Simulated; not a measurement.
Computed with an electronic-structure code, DFT PBE, scalar-relativistic, plane waves, PAW. Plane waves to 420 eV, a 12×12×6 mesh through Γ for the 8-atom cell and 0.10 eV Gaussian smearing; collinear spin.

Formation energies are uncorrected and count from the elements' standard states at the same level.

Question: Give a relaxed trial structure of a tetragonal metal that holds N and 2 more elements, with a formation energy near −2.16 eV/atom and a density near 5.38 g/cm³, in a cell of 8 atoms. Its symmetry should be P4/mmm (No. 123).

Answer: Ti₄NO₃, space group P4/mmm (No. 123). Around Ti on a site of symmetry 4/mmm lie 6 O at 2.14 Å; around Ti on a site of symmetry 4mm lie 1 N at 2.06 Å and 5 O at 2.14–2.23 Å; N is surrounded by 6 Ti at 2.06–2.14 Å; O on a site of symmetry 4mm is surrounded by 6 Ti at 2.14–2.15 Å; 2 more sites not described.

```yaml
crystal:
  lattice:
    - [3.02021, 0.00000, 0.00000]
    - [0.00000, 3.02021, 0.00000]
    - [0.00000, 0.00000, 8.56944]
  atoms:
    - { symbol: Ti, position: [0.00000, 0.00000, 0.00000] }
    - { symbol: Ti, position: [0.50000, 0.50000, 0.25985] }
    - { symbol: Ti, position: [0.00000, 0.00000, 0.50000] }
    - { symbol: Ti, position: [0.50000, 0.50000, 0.74015] }
    - { symbol: N, position: [0.50000, 0.50000, 0.50000] }
    - { symbol: O, position: [0.00000, 0.00000, 0.24934] }
    - { symbol: O, position: [0.00000, 0.00000, 0.75066] }
    - { symbol: O, position: [0.50000, 0.50000, 0.00000] }
```

The volume per atom is 9.77 Å³. The density is 5.38 g/cm³ and the formation energy is −2.16 eV/atom. The gap on the 12×12×6 mesh of the 8-atom cell is 0 eV (a metal) and the net moment per atom is 0.00 μB. The moment by site is all under 0.1 μB.

It was reached by relaxing an invented guess, and it needn't be the stable form of this composition. The answer needn't be unique; the calculation gave this one.

Symmetry constrained the relaxation, so the result can be a saddle point. Another cell of Ti4NO3 relaxed alike but without spin, in P-6m2, lies 57 meV/atom lower, so this cell isn't the stable form at this level. Site moments count only spheres around the atoms; the net moment includes the space between them.

Wall times with 8 atoms in the input, where recorded: PBE single point, 64 s; PBE cell relaxation (3 runs), 5.8 to 12 min each. They ran on one thread of Intel Xeon at 2.5 GHz (Skylake/Cascade Lake). Launch command: `dft run input.yaml --threads 1 --pin off --max-ram 2560MiB --backend cpu --events-out ev --progress --plain --runs-dir out`. This isn't a like-for-like benchmark. The hosts were shared, so the times are rough. The program was a development build.
